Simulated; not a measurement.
input.yaml

```yaml
crystal:
  lattice:
    - [2.3176627286, 0.0, 0.0]
    - [0.0, 2.3176627286, 0.0]
    - [0.0, 0.0, 2.3176627286]
  atoms:
    - { symbol: Cr, position: [0.0, 0.0, 0.0] }
hamiltonian:
  xc: r2scan
  pseudopotentials:
    kind: paw
    paw:
      Cr: "pseudopotentials/Cr.paw"
basis:
  ecutwfc: 500
  fft_grid_basis: typed
kpoints:
  mp_grid: { grid: [22, 22, 22], shift: [0, 0, 0] }
magnetization:
  spin_polarized: false
scf:
  occupations: { method: fermi_dirac, width: 0.1 }
```

and its output:

```
Engine: dft, x86_64-unknown-linux-gnu
Pseudopotentials: kind: paw
Pseudopotential: Cr, paw, valence charge 14, recommended cutoff 500 eV (meta_gga) 
Functional definition: r2SCAN
  parameter k0 = 0.174
  parameter k1 = 0.065
  parameter a1 = 4.9479
  exchange = r2scan_x(k0 = k0, k1 = k1, a1 = a1)
  correlation = r2scan_c
Crystal: 1 atoms, lattice volume = 12.449 Å³
Basis set: ecut = 500 eV, 305 PW (Γ), exchange–correlation on 72×72×72 points (64 copies of the dense FFT grid, shifted against one another)
Bands: 11, of which v1, the nominal top of the filled ones, is band 7 counted from 1 (6 counted from 0)
Symmetry: 48 space group operations
Space group: Pm-3m (ITA 221), of the structure as read, at distance tolerance 2.3e-5 Å
k-points: 364 of 10648
Non-local potential: Cr, projectors of the file, l = 0: 3, l = 1: 2, l = 2: 3, l = 3: 1
PAW form: soft (Blöchl's): semilocal exchange-correlation on the pseudo side does not see the compensation charge
PAW frozen core: Cr, regenerated for the run's functional (the file was generated under x = pbe(κ = 0.804, μ = 0.2195149727645171), c = pbe(β = 0.06672455060314922))
PAW one-centre angular grid: Cr, 590 points (default); XC on 160 Gauss nodes
Initial density: superposition of atomic densities (neutral atoms: chi_scale 0, normalization atom), corrected by the library's trained network
Initial wavefunctions: pseudopotential atomic-orbital guess
Functional: x = r2scan, c = r2scan; τ floored in thin density (d = 2e-4 eV/Å³)
SCF iter   1: F=—  HF=-3381.370834 eV  |F-HF|=—  |Δ(HF+E_count)|=         —  Δρ=1.94e-2  dr2=2.60e-2  dr2_τ=1.49e-2  ethr=1.77e-3  ⟨swp⟩=4.1  Hψ=19492  notcnv=0
SCF iter   2: F=—  HF=-3381.374595 eV  |F-HF|=—  |Δ(HF+E_count)|=   3.76e-3  Δρ=8.68e-3  dr2=2.10e-3  dr2_τ=6.72e-4  ethr=1.85e-4  ⟨swp⟩=2.7  Hψ=10120  notcnv=0
SCF iter   3: F=—  HF=-3381.377510 eV  |F-HF|=—  |Δ(HF+E_count)|=   2.91e-3  Δρ=4.54e-3  dr2=6.08e-4  dr2_τ=1.38e-4  ethr=1.50e-5  ⟨swp⟩=2.0  Hψ=4457  notcnv=0
SCF iter   4: F=—  HF=-3381.378535 eV  |F-HF|=—  |Δ(HF+E_count)|=   1.03e-3  Δρ=2.54e-4  dr2=6.12e-6  dr2_τ=7.40e-7  ethr=4.34e-6  ⟨swp⟩=2.9  Hψ=6588  notcnv=0
SCF iter   5: F=—  HF=-3381.378528 eV  |F-HF|=—  |Δ(HF+E_count)|=   7.22e-6  Δρ=3.62e-5  dr2=1.19e-7  dr2_τ=6.64e-9  ethr=4.37e-8  ⟨swp⟩=2.0  Hψ=5198  notcnv=0
SCF iter   6: F=-3381.378528 eV  HF=-3381.378528 eV  |F-HF|=2.47e-10  |Δ(HF+E_count)|=   1.56e-8  Δρ=7.80e-6  dr2=5.27e-9  dr2_τ=2.50e-10  ethr=7.14e-10  ⟨swp⟩=2.0  Hψ=8029  notcnv=0
SCF 1 converged in 6 iterations: F = -3381.378528 eV  dr2 = 5.27e-9
SCF converged after 6 iterations
Free energy (F): -3381.378528 eV
Harris-Foulkes:  -3381.378528 eV  (|F-HF|=2.47e-10)
Internal energy: -3381.338148 eV  (E = F + TS)
E sigma→0 (E₀):  -3381.358338 eV
Entropy (-TS):   -0.040380 eV (-40.380 meV/atom)
Fermi energy:    17.852488 eV
--- Per-component energies (eV) ---
  E_band       = -181.088597
  E_kinetic    = 345.566747
  E_local      = -1307.701722  (includes V_loc(G=0)·N_el)
  E_nonlocal   = 82.012823
  E_hartree    = 568.820102
  E_xc         = -137.313124
  E_vxc        = -200.000067  (∫ρ·V_xc dr)
  E_paw        = -1204.893361  (= ΣΔE_a)
  E_vpaw       = -251.349870  (= ΣTr[D̂ρ^β])
  E_aug_tail   = 0.000213  (compensation charges beyond the density's cutoff)
  E_vtau       = 12.740038  (kinetic-family band-sum trace: ∫τ·v_τ [+ j·A + Jᵃ·Aᵃ] dr)
  E_ewald      = -1727.557499
  E_core_change = -0.272327  (= ΣΔE_core)
  E_smearing   = -0.040380  (= −TS)
  E_closure    = 0.000000  (closes the sum)
  Σ components = -3381.378528   (vs F -3381.378528, Δ=0.00e0)
```

Command:

```sh
dft run input.yaml --threads 1 --pin off --max-ram 3584MiB --backend cpu --events-out ev --progress --plain --runs-dir out
```

On 1 thread of Intel(R) Xeon(R) Platinum 8259CL CPU @ 2.50GHz (Skylake/Cascade Lake) (shared host) this took about 8 s of wall time and 8 s of CPU time.
